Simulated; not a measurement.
# Mo started on a Be site in zincblende BeSe, 64 atoms, charge 0

All numbers come from an electronic-structure code (PAW, plane waves, no spin–orbit coupling) at the single k point (¼, ¼, ¼) without its symmetry partners. The atoms were relaxed with PBEsol in a fixed cell; other functionals are single points on those atoms unless said otherwise. The valence top and gap of the host come from its small cell on a dense mesh, with the band extrema sought between the mesh points, lined up by the mean potential, PBEsol gap 2.47 eV, HSE06 gap 3.44 eV.

Cell: a = 10.258 Å, b = 10.258 Å, c = 10.258 Å, α = 90.00°, β = 90.00°, γ = 90.00°.

Nearest atoms after relaxation, from the placed atom (for vacancies from the middle of the vacant sites): Se at 2.41 Å, Se at 2.41 Å, Se at 2.41 Å, Se at 2.42 Å.

Chemical potentials μ are those of reference phases of the elements at zero temperature by the same functional (the usual solids, diamond for C, grey Sn, and the molecules H2, N2, O2, F2, Cl2, Br2 and S8).

| functional | E(defect) − E(host) − Σ nμ + q·E_VBM (eV) | monopole (eV) | alignment (eV) | formation energy at E_F = VBM (eV) | moment (μB) | wall time, shared host |
| --- | --- | --- | --- | --- | --- | --- |
| PBEsol | 4.76 | 0.00 | 0.00 | 4.76 | 0 (no spin) | 4.7 s on NVIDIA GB200 (relaxation) |
| HSE06 | 4.48 | 0.00 | 0.00 | 4.48 | 0 (no spin) | 18 s on NVIDIA GB200 |

HSE06 one-electron levels near the gap (the ten most localised at most), from the host's valence top:

```
level (eV)  spin  filling  atoms sharing it  element of the atom with most weight
     -0.28  both     2.00              49.4                                spread
     -0.28  both     2.00              49.4                                spread
      1.59  both     2.00               2.2                                    Mo
      1.59  both     2.00               2.2                                    Mo
      3.52  both     0.00               5.8                                    Mo
      3.64  both     0.00               7.5                                    Mo
      3.64  both     0.00               7.6                                    Mo
```

All elements are taken at their own reference at once; growth conditions shift these energies, within the limits that competing phases set.

The runs had no spin; a d shell or close levels can favour a state with a moment.

One k point and a cell of this size can leave errors of several tenths of an eV in such numbers.
